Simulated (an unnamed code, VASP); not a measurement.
**BAs5: VASP beside the unnamed code**

```
CELL_PARAMETERS angstrom
4.15265 0.00000 0.00000
-2.07633 3.59630 0.00000
0.00000 0.00000 8.28776
ATOMIC_POSITIONS crystal
B 0.00000 0.00000 0.00000
As 0.50000 0.00000 0.50000
As 0.00000 0.50000 0.50000
As 0.50000 0.50000 0.50000
As 0.00000 0.00000 0.19698
As 0.00000 0.00000 0.80302
```

Alike in both runs: task relaxation of cell and atoms; functional PBE; k mesh 6 × 6 × 2; occupations gaussian, width 0.1 eV; no spin polarisation.

|  | VASP | unnamed code |
| --- | --- | --- |
| version | VASP 6.6.1 | unnamed code |
| potentials or method | VASP PAW PBE potentials, release 64 (B, As) | scalar-relativistic, plane waves, PAW |
| plane-wave cutoff (eV) | 600 | 420 |
| valence electrons in the cell | 28 | 78 |

```tsv
	VASP	unnamed code	unnamed code less VASP
gap on the k mesh at the Fermi level, each at its own relaxed structure (eV)	none	none	-
relaxed volume (Å³/atom)	29.30	29.26	-0.043
relaxed cell length with the largest relative difference (Å)	5.372	5.368	-0.0041
energy change over the relaxation (meV/atom)	-1785	-1722	+62.2
```

A gap of «none» marks a metal or a gap that the smearing closes. The two sets of potentials don't hold the same shells in valence.

Caveats: the k mesh is coarse (spacing up to 0.38 Å⁻¹), so the values aren't converged; the volume moved by over 15 % (VASP).

Cost of the runs:

- unnamed code: 219 s of wall time on 1 thread of an Intel Xeon at 2.5 GHz (Skylake/Cascade Lake), started by `dft run input.yaml --threads 1 --pin off --max-ram 2560MiB --backend cpu --events-out ev --progress --plain --runs-dir out`.

Each time is that of a single run on a host shared with other jobs, which can slow it. The unnamed code's time covers its whole relaxation, of 16 steps. The unnamed code was a development build.
